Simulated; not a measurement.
# WC (Cmmm): notebook, part 2 of 2

The steps go on from the part before.

**3. Relaxation of cell and atoms, BLYP**

File input.yaml:

```yaml
crystal:
  lattice:
    - [1.64034611, -2.1180379, 0.0]
    - [1.64034611, 2.1180379, 0.0]
    - [0.0, 0.0, 4.3094211]
  atoms:
    - { symbol: W, position: [0.5, 0.5, 0.5] }
    - { symbol: C, position: [0.0, 0.0, 0.0] }
hamiltonian:
  xc: blyp
  pseudopotentials: { kind: paw }
kpoints:
  mp_grid: { grid: [10, 10, 6] }
scf:
  occupations: { method: fermi_dirac, width: 0.05 }
output:
  forces: true
  stress: true
  eigenvalues: true
relax:
  f_tol: 0.01
  max_steps: 40
  cell: { stress_tol: 0.05 }
```

Potentials or basis: built-in PAW.

Started as:

```console
$ dft run input.yaml --threads 2 --pin off --max-ram 5632MiB --backend cpu --events-out ev --progress --plain --runs-dir out
```

Wall time 28 s (2 threads of Arm Neoverse V2, shared host); peak memory 0.34 GiB.

Results (log left out):

- Free energy: -10659.2805 eV
- Relaxed volume: 12.81 Å³/atom
- Relaxed cell: a = 3.226 Å, b = 3.226 Å, c = 3.041 Å, α = 90.00°, β = 90.00°, γ = 125.92°
- Space group after relaxing (to 0.05 Å): Cmmm (No. 65)
- Energy gained by relaxing: 1857.8 meV/atom
- Ionic steps: 20
- Pressure after relaxing: 0.0 GPa
- Band gap on the k mesh: none (metal or under the smearing width)

The path:
```tsv
step	energy change (eV)	largest force (eV/Å)	volume (Å³)
1	0.0000	0.0000	29.94
2	-0.6337	0.0000	27.92
3	-1.3039	0.0000	26.31
4	-1.9836	0.0000	24.89
5	-2.5993	0.0000	23.76
6	-3.1150	0.0000	22.81
7	-3.4302	0.0000	22.74
8	-3.5546	0.0000	23.31
9	-3.6183	0.0000	23.82
10	-3.6266	0.0000	24.43
11	-3.6279	0.0000	24.35
12	-3.6279	0.0000	24.38
13	-3.6826	0.0000	24.38
14	-3.7080	0.0000	24.99
15	-3.7107	0.0000	25.83
16	-3.7126	0.0000	25.58
17	-3.7127	0.0000	25.57
18	-3.7156	0.0000	25.57
19	-3.7155	0.0000	25.63
20	-3.7156	0.0000	25.63
```

Final structure:
```yaml
crystal:
  lattice:
    - [1.46648, -2.87329, 0.00000]
    - [1.46648, 2.87329, 0.00000]
    - [0.00000, 0.00000, 3.04085]
  atoms:
    - { symbol: W, position: [0.50000, 0.50000, 0.50000] }
    - { symbol: C, position: [0.00000, 0.00000, 0.00000] }
```

Levels at points of the mesh, in eV from the Fermi level:
| k point | band 7 | band 8 | band 9 | band 10 | band 11 | band 12 |
| --- | --- | --- | --- | --- | --- | --- |
| (0.00, 0.00, 0.00) | -2.85 | -0.82 | -0.18 | 0.01 | 0.14 | 1.29 |
| (0.00, 0.00, -0.50) | -4.80 | -2.49 | -2.13 | 0.31 | 2.39 | 4.01 |
| (0.00, -0.50, 0.00) | -5.68 | -5.35 | 1.32 | 1.74 | 3.62 | 4.43 |
| (0.00, -0.50, -0.50) | -3.14 | -2.75 | -1.34 | -0.37 | 2.30 | 3.68 |
| (-0.50, -0.50, 0.00) | -3.72 | -0.42 | -0.34 | -0.25 | 1.01 | 2.35 |
| (-0.50, -0.50, -0.50) | -6.43 | -5.22 | 2.13 | 2.39 | 2.60 | 4.35 |

Caveat: the plane-wave basis is chosen anew once the cell has moved, so the energies of steps on either side of that aren't comparable; the PAW data sets come from PBE, with cores solved anew for the run's functional, which leaves a small shift of forces and pressure. Spin-orbit coupling is left out, which matters for the levels of W.

**4. Single point, PBE**

input.yaml: that of step 3 with these lines changed.

```diff
@@ -9,3 +9,3 @@
 hamiltonian:
-  xc: blyp
+  xc: pbe
   pseudopotentials: { kind: paw }
@@ -14,3 +14,3 @@
 scf:
-  occupations: { method: fermi_dirac, width: 0.05 }
+  occupations: { method: gaussian, width: 0.012 }
 output:
@@ -19,5 +19 @@
   eigenvalues: true
-relax:
-  f_tol: 0.01
-  max_steps: 40
-  cell: { stress_tol: 0.05 }
```

Potentials or basis: built-in PAW.

Started as:

```console
$ dft run input.yaml --threads 2 --pin off --max-ram 5632MiB --backend cpu --events-out ev --progress --plain --runs-dir out
```

Standard output:

```text
Warning: RAYON_NUM_THREADS=2 ignored (pool sized by the plan → 2); use --threads N
Engine: dft, aarch64-unknown-linux-gnu
Pseudopotentials: kind: paw
Pseudopotential: W, paw, valence charge 14, recommended cutoff 420 eV (normal), W.paw
Pseudopotential: C, paw, valence charge 4, recommended cutoff 420 eV (normal), C.paw
Functional definition: PBE
  parameter kappa = 0.804
  parameter beta = 0.06672455060314922
  exchange = pbe_x(kappa = kappa, mu = beta*pi^2/3)
  correlation = pbe_c(beta = beta)
Crystal: 2 atoms, lattice volume = 29.945 Å³
Basis set: ecut = 420 eV, 577 PW (Γ), exchange–correlation on 36×36×60 points (8 copies of the dense FFT grid, shifted against one another)
Bands: 13, of which v1, the nominal top of the filled ones, is band 9 counted from 1 (8 counted from 0)
Symmetry: 8 space group operations
Space group: Cmmm (ITA 65), of the structure as read, at distance tolerance 3.1e-5 Å
k-points: 124 of 600
Non-local potential: W, projectors of the file, l = 0: 3, l = 1: 2, l = 2: 2, l = 3: 1
Non-local potential: C, projectors of the file, l = 0: 2, l = 1: 2, l = 2: 1
PAW form: soft (Blöchl's): semilocal exchange-correlation on the pseudo side does not see the compensation charge
PAW one-centre angular grid: W, 590 points (default); XC on 64 Gauss nodes
PAW one-centre angular grid: C, 110 points (default); XC on 64 Gauss nodes
Initial density: superposition of atomic densities (neutral atoms: chi_scale 0, normalization atom), corrected by the library's trained network
Initial wavefunctions: pseudopotential atomic-orbital guess
Functional: x = pbe(κ = 0.804, μ = 0.2195149727645171), c = pbe(β = 0.06672455060314922)
SCF iter   1: F=—  HF=-10630.275836 eV  |F-HF|=—  |Δ(HF+E_count)|=         —  Δρ=8.13e-3  dr2=1.53e-2  ethr=1.77e-3  ⟨swp⟩=6.0  Hψ=8019  notcnv=0
preconditioner: auto → none  [insulator: Δε(μ)=0.035 eV  Ē_g=6.205 eV  σ=0.012 eV  W_gap=0.67  n_scr=6 (ndim 8)  ℏωp=21.5 eV  f_vac=0.000  D(μ)=1.42/eV (n_scr^D=16)  ε∞_Penn≈13.0]
SCF iter   2: F=—  HF=-10630.274755 eV  |F-HF|=—  |Δ(HF+E_count)|=   1.08e-3  Δρ=3.32e-3  dr2=1.68e-3  ethr=8.50e-5  ⟨swp⟩=2.0  Hψ=2968  notcnv=0  defer=21
SCF iter   3: F=—  HF=-10630.274922 eV  |F-HF|=—  |Δ(HF+E_count)|=   1.66e-4  Δρ=5.94e-4  dr2=3.18e-5  ethr=9.35e-6  ⟨swp⟩=2.2  Hψ=2177  notcnv=0  defer=25
SCF iter   4: F=—  HF=-10630.274954 eV  |F-HF|=—  |Δ(HF+E_count)|=   3.26e-5  Δρ=5.02e-5  dr2=4.20e-7  ethr=1.76e-7  ⟨swp⟩=2.3  Hψ=2219  notcnv=0  defer=25
iter 5 did not close the SCF: its close was put off for the readings that it lacked (scf_convergence_deferred on its scf_iter line)
SCF iter   5: F=-10630.274954 eV  HF=-10630.274954 eV  |F-HF|=7.40e-9  |Δ(HF+E_count)|=   1.91e-7  Δρ=9.76e-6  dr2=1.04e-8  ethr=2.33e-9  ⟨swp⟩=2.4  Hψ=2541  notcnv=0  defer=25
SCF iter   6: F=-10630.274954 eV  HF=-10630.274954 eV  |F-HF|=8.37e-11  |Δ(HF+E_count)|=   9.52e-9  Δρ=1.84e-6  dr2=4.98e-10  ethr=5.80e-11  ⟨swp⟩=2.6  Hψ=5746  notcnv=0
SCF 1 converged in 6 iterations: F = -10630.274954 eV  dr2 = 4.98e-10
SCF converged after 6 iterations
Free energy (F): -10630.274954 eV
Harris-Foulkes:  -10630.274954 eV  (|F-HF|=8.37e-11)
Internal energy: -10630.274834 eV  (E = F + TS)
E sigma→0 (E₀):  -10630.274894 eV
Entropy (-TS):   -0.000120 eV (-0.060 meV/atom)
Fermi energy:    13.716860 eV
--- Per-component energies (eV) ---
  E_band       = -178.186592
  E_kinetic    = 517.326791
  E_local      = -1022.226569  (includes V_loc(G=0)·N_el)
  E_nonlocal   = 29.432491
  E_hartree    = 357.746938
  E_xc         = -308.078964
  E_vxc        = -289.175150  (∫ρ·V_xc dr)
  E_paw        = -8659.635322  (= ΣΔE_a)
  E_vpaw       = -129.037318  (= ΣTr[D̂ρ^β])
  E_aug_tail   = -0.000072  (compensation charges beyond the density's cutoff)
  E_ewald      = -1544.840126
  E_smearing   = -0.000120  (= −TS)
  E_closure    = -0.000000  (closes the sum)
  Σ components = -10630.274954   (vs F -10630.274954, Δ=0.00e0)
--- Forces (eV/Å), atoms counted from 1 ---
  atom   1  W      0.00000000     0.00000000     0.00000000
  atom   2  C      0.00000000     0.00000000     0.00000000
  max |Σ_I F_I| component: 9.86e-32 eV/Å
--- Stress (GPa, compression-positive) ---
      -35.128728       0.000000       0.000000
        0.000000      -2.260109       0.000000
        0.000000       0.000000     -58.900291
  P = ⅓ Tr σ = -32.0964 GPa (-320.964 kbar)
--- Band table (eV; the first three rows and the last of 124) ---
  k-point 0: bands = ["-61.0142", "-25.3590", "-24.7078", "-24.4469", "1.4144", "8.1166", "10.2913", "10.4964", "15.5183", "15.7711", "15.8085", "16.3619", "16.4156"]
  k-point 1: bands = ["-61.0142", "-25.3608", "-24.7077", "-24.4469", "1.6016", "7.4691", "10.2977", "10.7031", "14.7119", "16.0930", "16.1586", "16.7448", "16.7917"]
  k-point 2: bands = ["-61.0141", "-25.3644", "-24.7075", "-24.4468", "2.0609", "6.3413", "10.3106", "10.9427", "14.1127", "15.8349", "16.2713", "17.2520", "17.7065"]
  k-point 123: bands = ["-60.8626", "-25.6586", "-25.3402", "-25.1345", "6.3355", "8.0189", "8.6881", "10.8289", "13.9168", "14.7734", "16.3519", "17.3283", "17.8715"]
```

Run time: 1.2 s. Hardware: 2 threads of Arm Neoverse V2, shared host; peak memory 0.32 GiB.

Results:

- Free energy: -10630.2750 eV
- Pressure: -32.1 GPa
- Band gap on the k mesh: none (metal or under the smearing width)

Caveat: the pressure on the cell as given is tens of GPa. Spin-orbit coupling is left out, which matters for the levels of W.

**5. Overview**

```csv
task,level,cell,smearing,gap on the mesh (eV),pressure (GPa),relaxed volume (Å³/atom)
relaxation of cell and atoms,revPBE,relaxed,fermi-dirac 0.05 eV,none,0.0,11.99
relaxation of cell and atoms,BLYP,relaxed,fermi-dirac 0.05 eV,none,0.0,12.81
single point,PBE,as given,gaussian 0.012 eV,none,-32.1,-
```

Alike in all rows: potentials or basis built-in PAW; no spin polarisation; k mesh 10 × 10 × 6; cutoff (eV) 420.

Caveats: the plane-wave basis is chosen anew once the cell has moved, so the energies of steps on either side of that aren't comparable (some runs); the PAW data sets come from PBE, with cores solved anew for the run's functional, which leaves a small shift of forces and pressure (some runs); the volume moved by over 15 % (some runs); the pressure on the cell as given is tens of GPa (some runs).

Total energies depend on the potentials used, so only differences within one code and one set of settings carry meaning.
